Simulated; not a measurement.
YSb built on the zincblende prototype at its r2SCAN geometry, run at 4 levels of theory. Note: simulated data, non-magnetic, for a generated structure that need not be the stable one.

The LDA input:
```yaml
crystal:
  lattice:
    - [0.0, 3.4682596666, 3.4682596666]
    - [3.4682596666, 0.0, 3.4682596666]
    - [3.4682596666, 3.4682596666, 0.0]
  atoms:
    - { symbol: "Y", position: [0.0, 0.0, 0.0] }
    - { symbol: Sb, position: [0.25, 0.25, 0.25] }
kpoints:
  mp_grid: { grid: [6, 6, 6] }
  band_path:
    path:
      - [0.0, 0.0, 0.0]
      - [-0.5, -0.5, 0.0]
      - [-0.375, -0.375, 0.25]
      - [-0.375, 0.0, 0.375]
      - [0.0, 0.0, 0.5]
      - [-0.5, -0.25, 0.25]
      - [0.0, 0.5, 0.5]
    npoints: 1
hamiltonian:
  xc: lda
scf:
  occupations: { method: fixed }
  n_extra_bands: 4
output:
  forces: true
  stress: true
  eigenvalues: true
```

Main results, then, where recorded, the levels near the gap in eV from the Fermi energy (columns number the bands from 0), one row a point of the path (Γ, X, U, K, L, W, X):
```
Crystal: 2 atoms, lattice volume = 83.438 Å³
Symmetry: 24 space group operations
Space group: F-43m (ITA 216)
```
```
Basis set: ecut = 420 eV, 1639 PW (Γ)
Bands: 17, of which v1, the nominal top of the filled ones, is band 13 counted from 1 (12 counted from 0)
k-points: 16 of 216 (time reversal used)
Free energy (F): -10082.477436 eV
Fermi energy:    4.905312 eV
--- Stress (GPa, compression-positive) ---
       -2.390348       0.000000       0.000000
        0.000000      -2.390348       0.000000
        0.000000       0.000000      -2.390348
  P = ⅓ Tr σ = -2.3903 GPa (-23.903 kbar)
```
```tsv
band_9	band_10	band_11	band_12	band_13	band_14	band_15
-8.009	-0.536	-0.536	-0.536	2.629	2.669	2.669
-7.294	-1.880	0.000	0.000	1.377	2.546	3.247
-7.310	-1.519	-0.701	-0.080	1.559	2.804	2.832
-7.310	-1.519	-0.701	-0.080	1.559	2.804	2.832
-7.476	-1.715	-0.310	-0.310	2.706	2.912	2.912
-7.295	-1.183	-1.096	-0.081	1.463	2.619	3.077
-7.294	-1.880	0.000	0.000	1.377	2.546	3.247
```

The LDA gap is direct at X: 1.38 eV.

Task: Another run on the same cell gave
```
Basis set: ecut = 500 eV, 2085 PW (Γ)
Bands: 17, of which v1, the nominal top of the filled ones, is band 13 counted from 1 (12 counted from 0)
k-points: 16 of 216 (time reversal used)
Free energy (F): -10360.570229 eV
Fermi energy:    4.970285 eV
--- Stress (GPa, compression-positive) ---
       -0.001865       0.000000       0.000000
        0.000000      -0.001865       0.000000
        0.000000       0.000000      -0.001865
  P = ⅓ Tr σ = -0.0019 GPa (-0.019 kbar)
```
```tsv
band_9	band_10	band_11	band_12	band_13	band_14	band_15
-8.163	-0.510	-0.510	-0.510	3.182	3.182	3.393
-7.408	-1.818	0.000	0.000	1.752	3.120	3.851
-7.425	-1.453	-0.663	-0.063	1.942	3.283	3.329
-7.425	-1.453	-0.663	-0.063	1.942	3.283	3.329
-7.600	-1.669	-0.272	-0.272	3.200	3.430	3.430
-7.409	-1.088	-1.070	-0.077	1.839	3.041	3.676
-7.408	-1.818	0.000	0.000	1.752	3.120	3.851
```
Which level of theory gave it?

Result: It is r2SCAN, on 6×6×6; the blocks that differ from the first input, but for the band path:
```yaml
hamiltonian:
  xc: r2scan
```
The r2SCAN gap is direct at X: 1.75 eV. The mean stress is close to zero (0.00 GPa).

HSE06. Against the first input these blocks differ (the band path and keys that only write files left aside):
```yaml
kpoints:
  mp_grid: { grid: [4, 4, 4] }
hamiltonian:
  xc: hse06
```

```
Basis set: ecut = 420 eV, 1639 PW (Γ)
Bands: 17, of which v1, the nominal top of the filled ones, is band 13 counted from 1 (12 counted from 0)
k-points: 8 of 64 (time reversal used)
Exchange kernel: α = 0.2500, screened, ω = 0.2079 Å⁻¹, Wigner–Seitz truncation, v(0) = 1043.4030 eV·Å³, q-mesh 4×4×4
hybrid outer 1: dexx = +1.050e-2 eV, tail = 2.76e-5 eV
hybrid outer 2: dexx = +9.278e-7 eV, tail = 1.13e-8 eV, Δε = 2.09e-3 eV
Free energy (F): -10341.453763 eV
Fermi energy:    4.720809 eV
--- Stress (GPa, compression-positive) ---
       -0.008226       0.000000       0.000000
        0.000000      -0.008226       0.000000
        0.000000       0.000000      -0.008226
  P = ⅓ Tr σ = -0.0082 GPa (-0.082 kbar)
```
```tsv
band_9	band_10	band_11	band_12	band_13	band_14	band_15
-8.680	-0.496	-0.496	-0.496	3.551	3.725	3.725
-7.840	-1.959	0.000	0.000	2.101	3.472	4.443
-7.859	-1.565	-0.726	-0.050	2.331	3.713	3.860
-7.859	-1.565	-0.726	-0.050	2.331	3.713	3.860
-8.053	-1.824	-0.244	-0.244	3.628	3.953	3.953
-7.841	-1.189	-1.135	-0.092	2.232	3.523	4.205
-7.840	-1.959	0.000	0.000	2.101	3.472	4.443
```

With HSE06 the gap is 2.10 eV and direct, at X. The mean stress, 0.0 GPa, is small, and the program warns that its thresholds are loose for a hybrid's stress.

Task: In the first input these blocks are replaced (the band path and keys that only write files left aside):
```yaml
kpoints:
  mp_grid: { grid: [4, 4, 4] }
hamiltonian:
  xc: hse06
scf:
  occupations: { method: fixed }
  n_extra_bands: 8
magnetization:
  noncollinear: true
  spin_orbit: true
output:
  eigenvalues: true
```
What comes out?

Result:
```
Basis set: ecut = 420 eV, 1639 PW (Γ)
Bands: 34, of which v1, the nominal top of the filled ones, is band 26 counted from 1 (25 counted from 0)
k-points: 8 of 64 (time reversal used)
Exchange kernel: α = 0.2500, screened, ω = 0.2079 Å⁻¹, Wigner–Seitz truncation, v(0) = 1043.4030 eV·Å³, q-mesh 4×4×4
hybrid outer 1: dexx = +1.077e-2 eV, tail = 3.17e-5 eV
hybrid outer 2: dexx = +5.522e-7 eV, tail = 3.73e-8 eV, Δε = 1.63e-3 eV
Free energy (F): -10338.482219 eV
Fermi energy:    4.868357 eV
```
```tsv
band_18	band_19	band_20	band_21	band_22	band_23	band_24	band_25	band_26	band_27	band_28	band_29	band_30	band_31
-8.817	-8.817	-0.957	-0.957	-0.503	-0.503	-0.503	-0.503	3.404	3.404	3.577	3.577	3.577	3.577
-7.975	-7.975	-2.135	-2.135	-0.297	-0.297	0.000	0.000	1.952	1.952	3.326	3.326	4.281	4.281
-8.007	-7.983	-1.780	-1.736	-0.889	-0.881	-0.174	-0.170	2.173	2.190	3.530	3.598	3.698	3.734
-8.007	-7.983	-1.780	-1.736	-0.889	-0.881	-0.174	-0.170	2.173	2.190	3.530	3.598	3.698	3.734
-8.189	-8.189	-2.000	-2.000	-0.546	-0.546	-0.240	-0.240	3.472	3.472	3.792	3.792	3.827	3.827
-7.991	-7.962	-1.526	-1.447	-1.201	-1.163	-0.260	-0.180	2.073	2.091	3.331	3.422	4.053	4.059
-7.975	-7.975	-2.135	-2.135	-0.297	-0.297	0.000	0.000	1.952	1.952	3.326	3.326	4.281	4.281
```
With HSE06+SOC the gap is 1.95 eV and direct, at X.

Small level splittings and stresses of the hybrids carry the error of their coarser meshes.

Totals of different functionals, or with and without spin-orbit coupling, can't be compared.

Only the levels marked +SOC include spin-orbit coupling.

Time and hardware: 7 timed runs behind this (inputs of 2 atoms) took 1.8 s to 3.4 min of wall time each (median 6.6 s), on 2 threads of Arm Neoverse V1. Of these: LDA single point, 1.8 s; r2SCAN single point, 3.9 s; r2SCAN relaxation, 10 s; HSE06 single point, 43 s. Launch command: `dft run input.yaml --threads 2 --pin off --max-ram 2211MiB --backend cpu --events-out ev --progress --plain --runs-dir out`. Each time covers all that its run computed. The hosts were shared with other jobs. The program was a development build.
